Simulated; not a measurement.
Method: DFT PBE, scalar-relativistic, plane waves, PAW, and for the lanthanide a 4f-in-core norm-conserving potential. Settings: cutoff 690 eV, Γ-centred meshes spaced at most about 0.3 Å⁻¹, and about 0.25 Å⁻¹ or finer for metals (2π included), Gaussian smearing. No spin polarisation in the final relaxations.

Temperature and zero-point effects are left out.

Two forms of TmAuN2 were relaxed alike.

A.

```
CELL_PARAMETERS angstrom
4.01231 0.00000 0.00000
-2.00616 3.47477 0.00000
0.00000 0.00000 4.30614
ATOMIC_POSITIONS crystal
Tm 0.66667 0.33333 0.50000
Au 0.33333 0.66667 0.00000
N 0.00000 0.00000 0.65092
N 0.00000 0.00000 0.34908
```

B.

```
CELL_PARAMETERS angstrom
2.35398 -2.86694 0.00000
2.35398 2.86694 0.00000
0.00000 0.00000 5.70083
ATOMIC_POSITIONS crystal
Tm 0.50000 0.50000 0.50000
Au 0.50000 0.50000 0.00000
N 0.89265 0.10735 0.50000
N 0.10735 0.89265 0.50000
```

Task: Which is lower in energy, and by how much?

Result: B is lower, by 167 meV/atom. A has space group P-6m2 (No. 187), 15.0 Å³/atom and no gap on its mesh; B has space group Cmmm (No. 65), 19.2 Å³/atom and no gap. Counting N atoms around Au and Tm (those within 1.25 times the shortest such distance or 1.15 times the sum of covalent radii, 1.27 where that leaves under three; a plus sign parts nearer from farther groups; the shortest distance is added where it exceeds 1.18 times the sum of covalent radii), A has Tm 6, Au 6 from 2.8 Å and B has Tm 6, Au 12+4 from 3.6 Å. A and B both hold N–N pairs. The lower one is the more open, so pressure narrows the difference. In A, Tm is surrounded by 6 N at 2.41 Å and 6 Au at 3.16 Å; Au has 6 N at 2.76 Å and 6 Tm at 3.16 Å; around N lie 1 N at 1.30 Å, 3 Tm at 2.41 Å and 3 Au at 2.76 Å. In B, Tm is surrounded by 2 N at 2.25 Å, 4 N at 2.43 Å and 2 Au at 2.85 Å; Au is surrounded by 2 Tm at 2.85 Å; N has 1 N at 1.23 Å, 1 Tm at 2.25 Å and 2 Tm at 2.43 Å. Both come from invented guesses.

Spin–orbit coupling, which can matter for Au, is left out. Cells relaxed within their symmetry can be saddle points.

The lanthanide is trivalent by construction, without f bands, f moments or other valences.

Two of the runs behind this (PBE cell relaxation; inputs of 4 atoms) took 3.5 min of wall time each, on one thread of Arm Neoverse V1. Launch command: `dft run input.yaml --threads 1 --pin off --max-ram 2560MiB --backend cpu --events-out ev --progress --plain --runs-dir out`. The hosts were shared, so the times are rough. The program was a development build.
